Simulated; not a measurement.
Method: DFT PBE, scalar-relativistic, plane waves, PAW. All cells share a 420 eV cutoff and Γ-centred k meshes spaced at most about 0.3 Å⁻¹ (about 0.25 or finer for metals, 2π included). No spin polarisation.

Temperature and zero-point effects are left out.

Compare these two cells of SrAl3O2, each relaxed at this level.

A.

```
Sr Al O
1.0
     6.40074    0.00000    0.00000
    -3.20037    5.54320    0.00000
     0.00000    0.00000    3.34783
Sr Al O
1 3 2
Direct
  0.00000 0.00000 0.00000
  0.50000 0.00000 0.50000
  0.00000 0.50000 0.50000
  0.50000 0.50000 0.50000
  0.33333 0.66667 0.50000
  0.66667 0.33333 0.50000
```

B.

```
Sr Al O
1.0
     2.70977   -6.25595    0.00000
     2.70977    6.25595    0.00000
     0.00000    0.00000    2.83045
Sr Al O
1 3 2
Direct
  0.50000 0.50000 0.00000
  0.19285 0.80715 0.00000
  0.80715 0.19285 0.00000
  0.00000 0.00000 0.50000
  0.00000 0.50000 0.50000
  0.50000 0.00000 0.50000
```

Problem. Which form is favoured at zero pressure, and by what margin per atom?

Solution. B is lower, by 150 meV/atom. A has space group P6/mmm (No. 191), 19.8 Å³/atom and no gap on its mesh; B has space group Cmmm (No. 65), 16.0 Å³/atom and no gap. Counting O atoms around Al and Sr (those within 1.25 times the shortest such distance or 1.15 times the sum of covalent radii; the shortest distance is added where it is long for a bond; a slash parts the counts of unlike sites), A has Sr 12 from 4.1 Å, Al 2 and B has Sr 8 from 3.7 Å, Al 4/4 from 3.4 Å. The denser one is the lower, and pressure would at first widen the difference. Both come from invented guesses. The lowest form computed isn't among them: it has space group P-3m1 (No. 164), 14.0 Å³/atom and lies 267 meV/atom below the best shown.

In P6/mmm, Cmmm an odd number of electrons in the primitive cell allows no gap without spin; a larger cell or a magnetic state could open one. A magnetic state wasn't ruled out in cells without spin, among them P6/mmm, Cmmm. Cells relaxed within their symmetry can be saddle points. Some types were kept out of the candidates beforehand, so the set may lack a known form.
